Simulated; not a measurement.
**Field gradients at the nuclei in WO3 under strain**

The cell is a computed structure from the Materials Project (it need not be an observed phase), relaxed with PBE at fixed cell and then changed (z stretched by 4 %).

```
CELL_PARAMETERS angstrom
5.23658 0.00000 0.00000
0.00000 5.23658 0.00000
0.00000 0.00000 8.21512
ATOMIC_POSITIONS crystal
W 0.00000 0.50000 0.21609
W 0.00000 0.50000 0.71609
W 0.50000 0.00000 0.28391
W 0.50000 0.00000 0.78391
O 0.29825 0.29825 0.75000
O 0.79825 0.79825 0.25000
O 0.29825 0.70175 0.25000
O 0.20175 0.20175 0.25000
O 0.79825 0.20175 0.75000
O 0.70175 0.70175 0.75000
O 0.20175 0.79825 0.75000
O 0.70175 0.29825 0.25000
O 0.00000 0.50000 0.99378
O 0.50000 0.00000 0.50622
O 0.00000 0.50000 0.49378
O 0.50000 0.00000 0.00622
```

Sites (sets of like atoms) are named by element and the number of their first atom in this list.

Method: Kohn–Sham DFT, PBE, plane waves and PAW (field gradients read without the response of the frozen cores, which leaves them typically 4 to 6 % off), scalar-relativistic, 420 eV cutoff, Γ-centred 4×4×3 k-points, Fermi–Dirac smearing 0.02 eV.

V_zz is the principal component of the electric field gradient with the largest magnitude, η = (V_xx − V_yy)/V_zz and C_Q = eQV_zz/h. ν_Q = 3|C_Q|/[2I(2I − 1)].

O-17: I = 5/2, Q = -25.58 mb. Quadrupole moments are those of Pyykkö's year-2017 table.

Question: Which values are expected at the nuclei?

Answer: 

| site | atoms (order as listed) | first shell | C_Q (MHz) | η | ν_Q (MHz) |
| --- | --- | --- | --- | --- | --- |
| O5 | 5, 6, 7, 8, 9, 10, … | 2 W at 1.91 Å, angle 158° | -2.94 | 0.31 | 0.441 |
| O13 | 13, 14, 15, 16 | 2 W at 1.83–2.28 Å, angle 180° | -2.11 | 0.00 | 0.316 |

An axis of threefold or higher order runs through O13, so V_zz lies along it and η is zero.

W has no stable isotope with a ground-state quadrupole moment in the table, so these sites are left out.

Without spin–orbit coupling the gradients at and beside W can be off by some per cent, at some sites by more. At this changed cell the PBE pressure is -5 GPa. The atoms aren't relaxed in the changed cell (largest force 2.2 eV/Å).

Time and hardware: the run behind this (16 atoms in its input) took 8.9 s of wall time on one thread of AMD EPYC 9R14 (Zen 4), with a peak memory of 0.57 GiB. Launch command: `dft run input.yaml --threads 1 --pin off --max-ram 3072MiB --backend cpu --events-out ev --progress --plain --runs-dir out`. The host was shared, and the program was a development build.
